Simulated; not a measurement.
Computed with DFT PBE, scalar-relativistic, plane waves, PAW. Settings: cutoff 420 eV, Γ-centred meshes spaced at most about 0.3 Å⁻¹, and about 0.25 Å⁻¹ or finer for metals (2π included), Gaussian smearing. No spin polarisation.

Each guess is relaxed in cell and atoms at zero pressure, on a coarse mesh first where it starts far from rest and then on a converged one. The steps can't lower the symmetry of the start, but it can rise. Energies are static (0 K, no zero-point motion).

Two unrelaxed guesses for C₃N₂:

Guess 1.

```
C N
1.0
     3.05492    1.76376    2.43378
    -3.05492    1.76376    2.43378
     0.00000   -3.52751    2.43378
C N
3 2
Cartesian
  -1.5275 0.8819 1.2169
  0.0000 -1.7638 1.2169
  1.5275 0.8819 1.2169
  0.0000 0.0000 5.9780
  0.0000 0.0000 1.3233
```

Guess 2.

```
C N
1.0
     2.61828    1.51166    2.16817
    -2.61828    1.51166    2.16817
     0.00000   -3.02333    2.16817
C N
3 2
Direct
  0.50000 0.24490 0.75510
  0.75510 0.50000 0.24490
  0.24490 0.75510 0.50000
  0.25210 0.25210 0.25210
  0.74790 0.74790 0.74790
```

Problem. Do they relax into the same structure? If not, which is lower?

Solution. No. Guess 2 ends lower, by 0.75 eV/atom. Guess 1: R-3m at 15.7 Å³/atom → R-3m at 10.2 Å³/atom; Guess 2: R32 at 10.3 Å³/atom → R32 at 7.7 Å³/atom. Counting N atoms around C (those within 1.25 times the shortest such distance or 1.15 times the sum of covalent radii), the end of guess 1 and the end of guess 2 both have C 2. End of guess 1. Conventional cell: a = 4.648 Å, c = 8.175 Å. C has 2 N at 1.34 Å; around N lie 3 C at 1.34 Å. End of guess 2. Conventional cell: a = 4.248 Å, c = 7.426 Å. C has 2 N at 1.38 Å; around N lie 3 C at 1.38 Å.

Ends held by symmetry can be saddle points. Neither end is the lowest form computed: that has space group P-3m1 (No. 164) and lies 0.63 eV/atom below the better end. Even the lowest of the cells shown lies +1.78 eV/atom against the elements. No dispersion correction is applied, so the spacing and binding between layers, chains or molecules are poorly described (R32, R-3m), and this can change margins and order among such cells. Some types were kept out of the candidates beforehand, so the set may lack a known form.
